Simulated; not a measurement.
Level of theory: DFT PBE, scalar-relativistic, plane waves, PAW. Settings: cutoff 420 eV, Γ-centred meshes spaced at most about 0.3 Å⁻¹, and about 0.25 Å⁻¹ or finer for metals (2π included), Gaussian smearing. No spin polarisation.

All energies are static (0 K, no zero-point motion).

Compare these two cells of ZnSn2N3, each relaxed at this level.

A.

```
CELL_PARAMETERS angstrom
5.20682 -3.00887 0.00000
5.20682 3.00887 0.00000
0.00000 0.00000 5.76999
ATOMIC_POSITIONS crystal
Zn 0.33959 0.66041 0.00834
Zn 0.66041 0.33959 0.50835
Sn 0.66454 0.00940 0.00109
Sn 0.99060 0.33546 0.00109
Sn 0.33546 0.99060 0.50109
Sn 0.00940 0.66454 0.50109
N 0.66850 0.00339 0.37911
N 0.99661 0.33150 0.37911
N 0.65816 0.34185 0.87126
N 0.33150 0.99661 0.87911
N 0.00339 0.66850 0.87911
N 0.34185 0.65816 0.37126
```

B.

```
CELL_PARAMETERS angstrom
3.32064 0.00000 0.00000
0.32161 5.46688 0.00000
1.28194 0.34087 9.69558
ATOMIC_POSITIONS crystal
Zn 0.42784 0.47403 0.49452
Zn 0.82336 0.03841 0.99181
Sn 0.65430 0.93368 0.30696
Sn 0.36950 0.43412 0.83480
Sn 0.24305 0.50826 0.14985
Sn 0.96250 0.94869 0.62652
N 0.50731 0.11784 0.50311
N 0.73362 0.75155 0.10570
N 0.76286 0.24592 0.17164
N 0.45487 0.68055 0.65946
N 0.15759 0.68956 0.35495
N 0.90321 0.17740 0.80068
```

Task: Which form is favoured at zero pressure, and by what margin per atom?

Result: A is lower, by 34 meV/atom. A has Zn and Sn ordered on wurtzite sites, space group Cmc2_1 (No. 36), 15.1 Å³/atom and no gap on its mesh; B has space group P1 (No. 1), 14.7 Å³/atom and a gap of 0.23 eV. Counting N atoms around Sn and Zn (those within 1.25 times the shortest such distance or 1.15 times the sum of covalent radii; a slash parts the counts of unlike sites), A has Zn 4, Sn 4 and B has Zn 3, Sn 3/5. Even the lower one lies +0.25 eV/atom against the reference forms of the elements (uncorrected), so neither is stable at this level. In A, Zn is surrounded by 4 N at 2.07–2.13 Å; Sn is surrounded by 4 N at 2.12–2.18 Å; N on a site of symmetry 1 has 1 Zn at 2.13 Å and 3 Sn at 2.16–2.18 Å; 1 more site not described. In B, Zn on its first site has 3 N at 1.95–2.03 Å; around Sn on its first site lie 5 N at 2.14–2.22 Å; around N on its first site lie 1 Zn at 1.95 Å and 3 Sn at 2.19–2.26 Å; 9 more sites not described. Origin: A, invented; B, invented, then shaken at random and relaxed again. The lowest form computed isn't among them: it has Zn and Sn ordered on zinc blende sites, space group Imm2 (No. 44), 15.1 Å³/atom and lies 5 meV/atom below the best shown.

Kohn–Sham gaps at this level usually fall short of measured ones. Cells relaxed within their symmetry can be saddle points. Some types were kept out of the candidates beforehand, so the set may lack a known form.
